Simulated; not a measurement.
All numbers below come from DFT PBE, scalar-relativistic, plane waves, PAW. All cells share a 420 eV cutoff and Γ-centred k meshes spaced at most about 0.3 Å⁻¹ (about 0.25 or finer for metals, 2π included). No spin polarisation.

These are static total energies at zero pressure.

Task: Which of these relaxed structures of CaSi3N2 is the lowest in energy?
A.

```cif
data_structure
_symmetry_space_group_name_H-M 'P-3m1'
_symmetry_Int_Tables_number 164
_cell_length_a 2.9910
_cell_length_b 2.9910
_cell_length_c 9.1051
_cell_angle_alpha 90.000
_cell_angle_beta 90.000
_cell_angle_gamma 120.000
_cell_volume 70.54
loop_
_atom_site_label
_atom_site_type_symbol
_atom_site_symmetry_multiplicity
_atom_site_Wyckoff_symbol
_atom_site_fract_x
_atom_site_fract_y
_atom_site_fract_z
_atom_site_occupancy
Ca1 Ca 1 a 0.00000 0.00000 0.00000 1
Si1 Si 2 d 0.33333 0.66667 0.70377 1
Si2 Si 1 b 0.00000 0.00000 0.50000 1
N1 N 2 d 0.33333 0.66667 0.19713 1
```

B.

```cif
data_structure
_symmetry_space_group_name_H-M 'Cmmm'
_symmetry_Int_Tables_number 65
_cell_length_a 5.9883
_cell_length_b 11.3554
_cell_length_c 2.8014
_cell_angle_alpha 90.000
_cell_angle_beta 90.000
_cell_angle_gamma 90.000
_cell_volume 190.49
loop_
_atom_site_label
_atom_site_type_symbol
_atom_site_symmetry_multiplicity
_atom_site_Wyckoff_symbol
_atom_site_fract_x
_atom_site_fract_y
_atom_site_fract_z
_atom_site_occupancy
Ca1 Ca 2 a 0.00000 0.00000 0.00000 1
Si1 Si 2 b 0.50000 0.00000 0.00000 1
Si2 Si 4 j 0.00000 0.24254 0.50000 1
N1 N 4 j 0.00000 0.39628 0.50000 1
```

Result: A. The other, B, lies 0.33 eV/atom higher. Forms: A P-3m1; B Cmmm. A holds Si–Si nets (shortest 2.53 Å); in B the shortest Si–Si distance is 2.80 Å, near bonding range too. Both come from invented guesses. Shaken at random and relaxed again, A came back.

A magnetic state wasn't ruled out in cells without spin, among them P-3m1, Cmmm. Cells without such a test can be saddle points. Some types were kept out of the candidates beforehand, so the set may lack a known form.
